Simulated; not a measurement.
## Relaxing an invented Ti3BiO3 structure

Method: DFT PBE, scalar-relativistic, plane waves, PAW. Cutoff 420 eV, Gaussian smearing, Γ-centred meshes. Cell and atoms relax first on a coarse mesh, the cell is then made exact in the group found at 0.06 to 0.08 Å, and last on a converged mesh; the steps can't lower the symmetry of their start. Collinear spin, starting moments Ti 1.0 (×3) μB; the moments died out early, so the last step has no spin.

The guess for Ti3BiO3 was proposed by analogy with related compounds (P-6m2, No. 187). Its size is a guess.

```
Ti Bi O
1.0
     6.30000    0.00000    0.00000
    -3.15000    5.45596    0.00000
     0.00000    0.00000    2.80000
Ti Bi O
3 1 3
Cartesian
  1.2600 4.3648 1.4000
  -1.2600 4.3648 1.4000
  0.0000 2.1824 1.4000
  0.0000 0.0000 0.0000
  3.1500 0.0000 0.0000
  -1.5750 2.7280 0.0000
  1.5750 2.7280 0.0000
```

Energies over the elements count from the elements' standard structures at the same level (O₂ as a molecule), with no fitted energy shifts.

Problem. Describe the relaxed structure.

Solution. The symmetry stays P-6m2 (No. 187). The volume per atom grows by 35.1 %, from 13.7 to 18.6 Å³. The shortest distance goes from 2.18 Å (Ti–O) to 2.07 Å (Ti–O). The ratio c/a of the conventional cell changes by a factor of 0.88. Conventional cell: a = 7.261 Å, c = 2.848 Å. Around Ti lie 4 O at 2.07 Å, 2 Ti at 2.60 Å, 2 Ti at 2.85 Å and 2 Bi at 3.04 Å; Bi is surrounded by 2 Bi at 2.85 Å, 6 Ti at 3.04 Å and 6 O at 3.68 Å; O is surrounded by 4 Ti at 2.07 Å, 2 O at 2.62 Å, 2 O at 2.85 Å, 2 Ti at 3.34 Å and 2 Bi at 3.68 Å.

```
Ti Bi O
1.0
     7.26051    0.00000    0.00000
    -3.63026    6.28779    0.00000
     0.00000    0.00000    2.84823
Ti Bi O
3 1 3
Direct
  0.57243 0.78621 0.50000
  0.21379 0.78621 0.50000
  0.21379 0.42757 0.50000
  0.00000 0.00000 0.00000
  0.45378 0.90756 0.00000
  0.09244 0.54622 0.00000
  0.45378 0.54622 0.00000
```

Problem. How does it come out in energy, and is it a metal?

Solution. The energy over the elements is −1.86 eV/atom and the gap on the 6×6×12 mesh of the 7-atom cell is 0 eV (a metal).

Whether it is stable depends on the other phases of the system, which aren't compared here.

The last run used Gaussian smearing of 0.10 eV. These runs have no spin–orbit coupling, which can matter for Bi. An odd number of electrons in the primitive cell allows no gap without spin; a larger cell or a magnetic state could open one. A later test with randomly moved atoms came back to the same energy, though modes that don't fit the test's cell weren't probed.

Timing: 3 of the runs behind this (PBE cell relaxation; inputs of 7 atoms) needed 40 to 72 s of wall time each, on one thread of Intel Xeon 6975P-C (Granite Rapids). Launch command: `dft run input.yaml --threads 1 --pin off --max-ram 2560MiB --backend cpu --events-out ev --progress --plain --runs-dir out`. The hosts were shared, and the program was a development build.
